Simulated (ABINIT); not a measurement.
Runs of ABINIT 10.8.3 (patched build) on TePt. It takes space group F-43m (No. 216, cubic). The conventional cell has a = 6.490 Å, b = 6.490 Å, c = 6.490 Å, α = 90.00°, β = 90.00°, γ = 90.00°. Pt (site symmetry -43m) has 4 Te at 2.81 Å as nearest neighbours. Te (site symmetry -43m) is surrounded by 4 Pt at 2.81 Å. Measurements of this composition are mostly on another form, of space group No. 166.

```csv
level,gap on the mesh (eV),pressure (GPa)
r2SCAN,none,(a)
PBEsol,none,-12.6
AM05,none,(b)
BLYP,none,-6.6
SCAN,none,-14.2
LDA,none,-13.9
```

Alike in all rows: task band structure; potentials or basis JTH PAW PBE v2.0; no spin polarisation; cell as given; k mesh 7 × 7 × 7; cutoff (eV) 517; smearing fermi-dirac 0.05 eV.

**Question.** Fill in the values left out.

**Answer.** (a) -11.9; (b) -12.1.

Caveats: the PAW data sets were made with another functional, which shifts forces and pressure a little; spin-orbit coupling is left out, which moves the levels of the heavy elements.

A k mesh can miss the band edges, and the runs leave out spin-orbit coupling on Pt, Te.

A gap of «none» marks a metal or a gap under the smearing width.

Wall time of the runs with 2 atoms in the input: LDA band structure, 83 s; BLYP band structure, 88 s; AM05 band structure, 90 s; PBEsol band structure, 91 s; r2SCAN band structure, 5.2 min; SCAN band structure, 5.3 min. They ran on one thread of Arm Neoverse V2. This isn't a like-for-like benchmark. The hosts were shared with other jobs.
